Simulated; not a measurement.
## Calculated with an electronic-structure code: KAlGe, relaxation

Run with:

```bash
dft run input.yaml --threads 2 --pin off --max-ram 3584MiB --backend cpu --events-out ev --progress --plain --runs-dir out
```

The input file (plane waves):

```yaml
crystal:
  lattice:
    - [4.620298, 0.0, 0.0]
    - [0.0, 4.620298, 0.0]
    - [0.0, 0.0, 8.245025]
  atoms:
    - { symbol: Al, position: [0.75, 0.25, 0.0] }
    - { symbol: Al, position: [0.25, 0.75, 0.0] }
    - { symbol: Ge, position: [0.25, 0.25, 0.223] }
    - { symbol: Ge, position: [0.75, 0.75, 0.777] }
    - { symbol: K, position: [0.25, 0.25, 0.622] }
    - { symbol: K, position: [0.75, 0.75, 0.378] }
  symmetry: { tolerance: 0.0003 }
kpoints:
  mp_grid: { grid: [6, 6, 4], shift: [0, 0, 0] }
magnetization:
  spin_polarized: false
scf:
  occupations: { method: gaussian, width: 0.1206 }
  lower_state_search: "off"
hamiltonian:
  pseudopotentials: { kind: paw }
  xc: pbe
basis:
  ecutwfc: 420
  fft_grid_basis: typed
relax:
  max_steps: 60
  cell: { p_target: 5.0 }
output:
  forces: true
  stress: true
  eigenvalues: true
  bader: true
  populations: true
  elf: true
  write_potential: true
  volumetric_format: npy
  dos:
    e_range: [-12, 8]
    de: 0.05
    projected: { site_lists: { Al: [Al], Ge: [Ge], K: [K] } }
  write_density: true
checkpoint:
  read: saved_state
```

Origin of the cell: a known structure type with other elements, at an estimated volume, so it need not be a known compound.

The saved state is a converged single point of the same cell.

Steps («new basis» is an SCF on plane waves selected anew at the same cell):

```tsv
step	ΔH (meV/atom)	max force component (eV/Å)	P (GPa)	volume (Å³)	SCF iterations	step was
1	0.0	1.757	-4.62	176.01	6	accepted
2	-260.6	0.479	-1.27	155.84	7	accepted
3	-342.9	0.092	4.71	136.96	6	accepted
4	-343.8	0.024	5.15	135.80	5	accepted
5	-343.8	0.001	5.00	136.22	5	accepted
6	-343.4	0.002	4.99	136.22	6	new basis
```

Step 1, with forces in eV/Å:

```xyz
6
Lattice="4.620 0.000 0.000 0.000 4.620 0.000 0.000 0.000 8.245" Properties=species:S:1:pos:R:3:forces:R:3 pbc="T T T" step=1
Al    3.465    1.155    0.000    0.000    0.000    0.000
Al    1.155    3.465    0.000    0.000    0.000    0.000
Ge    1.155    1.155    1.839    0.000    0.000   -1.757
Ge    3.465    3.465    6.406    0.000    0.000    1.757
K     1.155    1.155    5.128    0.000    0.000    0.690
K     3.465    3.465    3.117    0.000    0.000   -0.690
```

Step 2, with forces in eV/Å:

```xyz
6
Lattice="4.439 0.000 0.000 0.000 4.439 0.000 0.000 0.000 7.908" Properties=species:S:1:pos:R:3:forces:R:3 pbc="T T T" step=2
Al    3.329    1.110    0.000    0.000    0.000    0.000
Al    1.110    3.329    0.000    0.000    0.000    0.000
Ge    1.110    1.110    1.575    0.000    0.000   -0.479
Ge    3.329    3.329    6.333    0.000    0.000    0.479
K     1.110    1.110    4.983    0.000    0.000    0.409
K     3.329    3.329    2.925    0.000    0.000   -0.409
```

Step 3, with forces in eV/Å:

```xyz
6
Lattice="4.214 0.000 0.000 0.000 4.214 0.000 0.000 0.000 7.712" Properties=species:S:1:pos:R:3:forces:R:3 pbc="T T T" step=3
Al    3.161    1.054    0.000    0.000    0.000    0.000
Al    1.054    3.161    0.000    0.000    0.000    0.000
Ge    1.054    1.054    1.517    0.000    0.000    0.092
Ge    3.161    3.161    6.195    0.000    0.000   -0.092
K     1.054    1.054    4.916    0.000    0.000    0.076
K     3.161    3.161    2.796    0.000    0.000   -0.076
```

Step 4, with forces in eV/Å:

```xyz
6
Lattice="4.188 0.000 0.000 0.000 4.188 0.000 0.000 0.000 7.742" Properties=species:S:1:pos:R:3:forces:R:3 pbc="T T T" step=4
Al    3.141    1.047    0.000    0.000    0.000    0.000
Al    1.047    3.141    0.000    0.000    0.000    0.000
Ge    1.047    1.047    1.539    0.000    0.000   -0.024
Ge    3.141    3.141    6.202    0.000    0.000    0.024
K     1.047    1.047    4.955    0.000    0.000   -0.015
K     3.141    3.141    2.786    0.000    0.000    0.015
```

Step 6, with forces in eV/Å:

```xyz
6
Lattice="4.192 0.000 0.000 0.000 4.192 0.000 0.000 0.000 7.752" Properties=species:S:1:pos:R:3:forces:R:3 pbc="T T T" step=6
Al    3.144    1.048    0.000    0.000    0.000    0.000
Al    1.048    3.144    0.000    0.000    0.000    0.000
Ge    1.048    1.048    1.537    0.000    0.000   -0.001
Ge    3.144    3.144    6.215    0.000    0.000    0.001
K     1.048    1.048    4.959    0.000    0.000   -0.002
K     3.144    3.144    2.792    0.000    0.000    0.002
```

| Quantity | Value |
| --- | --- |
| Enthalpy lowered by | 343.4 meV/atom |
| Volume change | -22.60 % |
| Final pressure | 4.99 GPa |
| Relaxation steps listed | 6 |

Caveats: the relaxation held the start's symmetry, so the end may be a saddle point.

Time: 70 s on 2 threads of Intel(R) Xeon(R) Platinum 8375C CPU @ 2.90GHz (Ice Lake), on a shared host, peak memory 0.58 GiB, from a saved density.
